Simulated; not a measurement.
All numbers below come from DFT PBE, scalar-relativistic, plane waves, PAW. All cells share a 420 eV cutoff and Γ-centred k meshes spaced about 0.3 Å⁻¹ or finer (0.25 for metals, 2π included). No spin polarisation.

This relaxed RbBH4 cell comes from a structure search over trial cells.

Space group Cm (No. 8). a = 9.039 Å, b = 5.214 Å, c = 5.217 Å, α = 90.00°, β = 125.06°, γ = 90.00°
```csv
atom,site,symmetry,x,y,z
Rb,2a,m,0.8190,0.0000,0.1247
B,2a,m,0.5691,0.0000,0.3755
H,4b,1,0.6652,0.1930,0.4714
H,2a,m,0.9727,0.5000,0.4721
H,2a,m,0.9732,0.5000,0.0870
```

Task: Does it survive phonon and random-displacement tests?

Result: As far as tested, yes. The phonons on a 2×2×2 q mesh of the computed 6-atom cell show no imaginary mode. After random moves of the atoms it relaxes back. The optical modes at Γ run from 157 to 2323 cm⁻¹ without the long-range field that lifts LO modes in polar insulators, and the highest mode on the mesh lies at 2344 cm⁻¹. Rb is surrounded by 12 H at 3.02 Å and 4 B at 3.19–3.20 Å; B has 4 H at 1.23 Å and 4 Rb at 3.19–3.20 Å; H on a site of symmetry 1 has 1 B at 1.23 Å, 3 H at 2.01 Å and 3 Rb at 3.02 Å; H on a site of symmetry m has 1 B at 1.23 Å, 3 H at 2.01 Å and 3 Rb at 3.02 Å; 1 more site not described.

Wall times, where recorded: PBE cell relaxation (6 atoms), 43 s on one thread; PBE phonon run, 4.4 min on 3 threads. They ran on Arm Neoverse V2. Each time covers all that its run computed. The hosts were shared, so the times are rough. The program was a development build.
